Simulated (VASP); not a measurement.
Input of a VASP 6.6.1 run:

File INCAR:

```
SYSTEM = SnS2
PREC = Accurate
ENCUT = 600
EDIFF = 1E-6
ISMEAR = 0
SIGMA = 0.05
LREAL = .False.
LASPH = .True.
NELM = 80
ALGO = Normal
ISIF = 3
LWAVE = .False.
LCHARG = .False.
GGA = PS
IBRION = 2
NSW = 40
EDIFFG = -0.01
```

Contents of KPOINTS:

```
Automatic mesh
0
Gamma
  7 7 7
  0 0 0
```

File POSCAR:

```
SnS2
1.0
    0.0000000000      3.2476400000      3.2476400000
    3.2476400000      0.0000000000      3.2476400000
    3.2476400000      3.2476400000      0.0000000000
Sn S
1 2
Direct
    0.0000000000      0.0000000000      0.0000000000
    0.2500000000      0.2500000000      0.2500000000
    0.7500000000      0.7500000000      0.7500000000
```

Potentials or basis: VASP PAW PBE potentials, release 64 (Sn_d, S).

Launch:

```sh
$ cat potpaw_PBE.64/Sn_d/POTCAR potpaw_PBE.64/S/POTCAR > POTCAR
$ mpirun -np 1 vasp_std > vasp.out
```

**Question.** Estimate the space group after relaxing (to 0.05 Å).

**Answer.** Fm-3m (No. 225).

**Question.** What does it give for the relaxed cell?

**Answer.** a = 4.518 Å, b = 4.518 Å, c = 4.518 Å, α = 60.00°, β = 60.00°, γ = 60.00°.

Final structure:
```
Sn S
1.0
     0.00000    3.19453    3.19453
     3.19453    0.00000    3.19453
     3.19453    3.19453    0.00000
Sn S
1 2
Direct
  0.00000 0.00000 0.00000
  0.25000 0.25000 0.25000
  0.75000 0.75000 0.75000
```

Run time: the PBEsol cell relaxation behind this (3 atoms in its input) needed 58 s on one MPI rank of Intel Xeon 6975P-C (Granite Rapids). The host was shared, so the time is rough.
